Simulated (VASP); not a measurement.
TmS:

```
Tm S
1.0
     0.00000    2.89907    2.89907
     2.89907    0.00000    2.89907
     2.89907    2.89907    0.00000
Tm S
1 1
Direct
  0.50000 0.50000 0.50000
  0.00000 0.00000 0.00000
```

The cell comes from a database or a generator and needn't be the stable form of this composition.

| Quantity | Value |
| --- | --- |
| Program | VASP 6.6.1 |
| Task | relaxation of cell and atoms |
| Functional | PBE |
| Dispersion | rVV10 |
| Potentials or basis | VASP PAW PBE potentials, release 64 (Tm, S) |
| Cutoff | 600 eV |
| k mesh | 6 × 6 × 6 |
| Occupations | fermi-dirac, width 0.05 eV |
| Spin | collinear spin, ferromagnetic start |
| Starting moments | [2.0, 0.0] μB |

At the start: pressure -7.2 GPa; volume 24.37 Å³/atom.

Problem. Where does the relaxation end?

Solution. Over 4 steps the energy falls by 81.0 meV/atom and the volume is 21.25 Å³/atom (-12.8 %); space group Fm-3m (No. 225, to 0.05 Å); moment 1.15 μB per cell.

The path:
```tsv
step	energy change (eV)	largest force (eV/Å)	pressure (GPa)	volume (Å³)
1	0.0000	0.0000	-7.20	48.73
2	-0.1577	0.0000	1.71	41.41
3	-0.1622	0.0000	0.21	42.35
4	-0.1621	0.0000	-0.05	42.50
```

Final structure:
```yaml
crystal:
  lattice:
    - [0.00000, 2.76993, 2.76993]
    - [2.76993, 0.00000, 2.76993]
    - [2.76993, 2.76993, 0.00000]
  atoms:
    - { symbol: Tm, position: [0.50000, 0.50000, 0.50000] }
    - { symbol: S, position: [0.00000, 0.00000, 0.00000] }
```

Caveat: the magnetic or orbital state may not be the lowest; without U or exact exchange the f levels are misplaced, which can close gaps and shift moments and volumes; pairwise dispersion overbinds metals, which lowers pressure and volume.

Run time: the VASP run behind this (2 atoms in its input) took 18 min (wall time) on one MPI rank of Intel Xeon Platinum 8375C (Ice Lake). Launch command: `mpirun -np 1 vasp_std > vasp.out`. The host was shared with other jobs.
